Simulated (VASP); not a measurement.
**VASP 6.6.1 run: Be2C**

INCAR

```
IBRION = -1
NSW = 0
ISIF = 2
SIGMA = 0.01
METAGGA = R2SCAN
LREAL = .FALSE.
ISMEAR = -5
LWAVE = .FALSE.
NBANDS = 11
LASPH = .TRUE.
PREC = Accurate
ALGO = Normal
LCHARG = .FALSE.
EDIFF = 1E-7
NELM = 66
ENCUT = 520
```

KPOINTS

```
KPOINTS created by Atomic Simulation Environment
0
Gamma
10 10 10
0 0 0
```

POSCAR

```
C  Be
 1.0000000000000000
     0.0000000000000000    2.1604856385051030    2.1604856385051030
     2.1604856385051030    0.0000000000000000    2.1604856385051030
     2.1604856385051030    2.1604856385051030   -0.0000000000000000
 C   Be
   1   2
Cartesian
 -0.0000000000000000  0.0000000000000000 -0.0000000000000000
  1.0802428192525513  1.0802428192525513  1.0802428192525513
  3.2407284577576547  3.2407284577576547  3.2407284577576547
```

The recommended PBE PAW datasets give the neutral cell 8 valence electrons.

Command

```
mpirun -np 1 vasp_std
```

Q: Predict the outcome of this run.

A: It converged. Results: gap between bands v and c on the k mesh 1.53 eV; least direct gap on the k mesh 4.63 eV; pressure 1.0 GPa. Band v is the last that the valence electrons fill when counted band by band, and c is the next.

OSZICAR

```
N       E                     dE             d eps       ncg     rms          rms(c)
DAV:   1     0.192547893525E+01    0.19255E+01   -0.40052E+03  1034   0.687E+02
DAV:   2    -0.208660607581E+02   -0.22792E+02   -0.21964E+02  1430   0.128E+02
DAV:   3    -0.216439695313E+02   -0.77791E+00   -0.77392E+00  1385   0.178E+01
DAV:   4    -0.216477654874E+02   -0.37960E-02   -0.37953E-02  1201   0.142E+00
DAV:   5    -0.216477823220E+02   -0.16835E-04   -0.16834E-04  1299   0.840E-02    0.518E+00
DAV:   6    -0.193916045631E+02    0.22562E+01   -0.26125E+00  1160   0.820E+00    0.253E+00
DAV:   7    -0.194415524750E+02   -0.49948E-01   -0.27964E-01  1261   0.340E+00    0.144E+00
DAV:   8    -0.194707190225E+02   -0.29167E-01   -0.36365E-02  1079   0.158E+00    0.193E-01
DAV:   9    -0.194708028444E+02   -0.83822E-04   -0.31824E-04  1285   0.147E-01    0.654E-02
DAV:  10    -0.194709010635E+02   -0.98219E-04   -0.14829E-04  1091   0.116E-01    0.641E-03
DAV:  11    -0.194708969947E+02    0.40688E-05   -0.38568E-06  1251   0.143E-02    0.220E-03
DAV:  12    -0.194708946174E+02    0.23773E-05   -0.32924E-07  1177   0.546E-03    0.524E-04
DAV:  13    -0.194708945663E+02    0.51025E-07   -0.94407E-09   655   0.674E-04
   1 F= -.19470895E+02 E0= -.19470895E+02  d E =0.000000E+00
```

Standard output (part)

```
POSCAR found type information on POSCAR C Be
 POSCAR found :  2 types and       3 ions
 LDA part: xc-table for (None), standard interpolation
 POSCAR, INCAR and KPOINTS ok, starting setup
 WAVECAR not read
 entering main loop
```

On sound settings r²SCAN gives a gap of 1.53 eV on its mesh and a pressure of 1.0 GPa for the intended cell.

The VASP run behind this (3 atoms in its input) needed 22 s (wall time) on one MPI rank of Intel Xeon Platinum 8488C. The host was shared, so the time is rough.
